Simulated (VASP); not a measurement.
# SnTe: training a machine-learned force field on the fly

SnTe, Fm-3m (no. 225), 32 atoms in the cell. PBE, on-the-fly training of a machine-learned force field; PAW potentials Te, Sn (PBE set).

Ensemble: NpT.

## Input

INCAR.step1:
```
ALGO = Normal
EDIFF = 1E-5
ENCUT = 260
GGA = PE
IBRION = 0
ISIF = 3
ISMEAR = 0
ISYM = 0
KPAR = 4
LANGEVIN_GAMMA = 10 10
LANGEVIN_GAMMA_L = 10
LASPH = T
LCHARG = F
LREAL = Auto
LWAVE = F
MDALGO = 3
ML_LMLFF = T
ML_MODE = train
NCORE = 2
NELM = 60
NSW = 4000
PMASS = 100
POTIM = 4.0
PREC = Normal
RANDOM_SEED = 986825 0 0
SIGMA = 0.05
TEBEG = 210
TEEND = 910
```

INCAR.step2:
```
ALGO = Normal
EDIFF = 1E-5
ENCUT = 260
GGA = PE
ISMEAR = 0
ISYM = 0
KPAR = 4
LASPH = T
LCHARG = F
LREAL = Auto
LWAVE = F
ML_LMLFF = T
ML_MODE = refit
NCORE = 2
NELM = 60
PREC = Normal
SIGMA = 0.05
```

KPOINTS:
```
k-points
0
Monkhorst-Pack
  2 2 2
```

POSCAR:
```
SnTe
1.0
    0.0000000000      6.3017000000      6.3017000000
    6.3017000000      0.0000000000      6.3017000000
   12.6034000000     12.6034000000      0.0000000000
Te Sn
16 16
Direct
    0.2500000000      0.2500000000      0.1250000000
    0.2500000000      0.2500000000      0.3750000000
    0.2500000000      0.2500000000      0.6250000000
    0.2500000000      0.2500000000      0.8750000000
    0.2500000000      0.7500000000      0.1250000000
    0.2500000000      0.7500000000      0.3750000000
    0.2500000000      0.7500000000      0.6250000000
    0.2500000000      0.7500000000      0.8750000000
    0.7500000000      0.2500000000      0.1250000000
    0.7500000000      0.2500000000      0.3750000000
    0.7500000000      0.2500000000      0.6250000000
    0.7500000000      0.2500000000      0.8750000000
    0.7500000000      0.7500000000      0.1250000000
    0.7500000000      0.7500000000      0.3750000000
    0.7500000000      0.7500000000      0.6250000000
    0.7500000000      0.7500000000      0.8750000000
    0.0000000000      0.0000000000      0.0000000000
    0.0000000000      0.0000000000      0.2500000000
    0.0000000000      0.0000000000      0.5000000000
    0.0000000000      0.0000000000      0.7500000000
    0.0000000000      0.5000000000      0.0000000000
    0.0000000000      0.5000000000      0.2500000000
    0.0000000000      0.5000000000      0.5000000000
    0.0000000000      0.5000000000      0.7500000000
    0.5000000000      0.0000000000      0.0000000000
    0.5000000000      0.0000000000      0.2500000000
    0.5000000000      0.0000000000      0.5000000000
    0.5000000000      0.0000000000      0.7500000000
    0.5000000000      0.5000000000      0.0000000000
    0.5000000000      0.5000000000      0.2500000000
    0.5000000000      0.5000000000      0.5000000000
    0.5000000000      0.5000000000      0.7500000000
```

Commands (each step's output is kept before the next begins):
```
cat potpaw_PBE.64/Te/POTCAR potpaw_PBE.64/Sn/POTCAR > POTCAR
cp INCAR.step1 INCAR
mpirun -np 8 vasp_std > vasp.out
cp ML_ABN ../ML_AB1
cp ML_FFN ../ML_FFB
cp ML_ABN ML_AB
cp INCAR.step2 INCAR
mpirun -np 8 vasp_std > vasp.out
cp ML_FFN ../ML_FF
```

## Result

- Force error on the training data (eV/Å): 0.0290
- Energy error on the training data (eV/atom): 0.00068
- Steps with first-principles forces: 113
- Steps in all: 1387

Stages of the training:

| From (K) | To (K) | Steps | With first-principles forces | Force error (eV/Å) |
|---|---|---|---|---|
| 210 | 910 | 1387 | 113 | 0.0304 |

Its time limit ended the stage from 210 to 910 K at step 1387 of 4000, near 453 K.

The force field was trained in 1387 steps, 113 of them with a first-principles calculation.

VASP 6.6.1 took 4509 s on 8 cores (Intel Xeon 6975P-C (Granite Rapids)), a shared host.
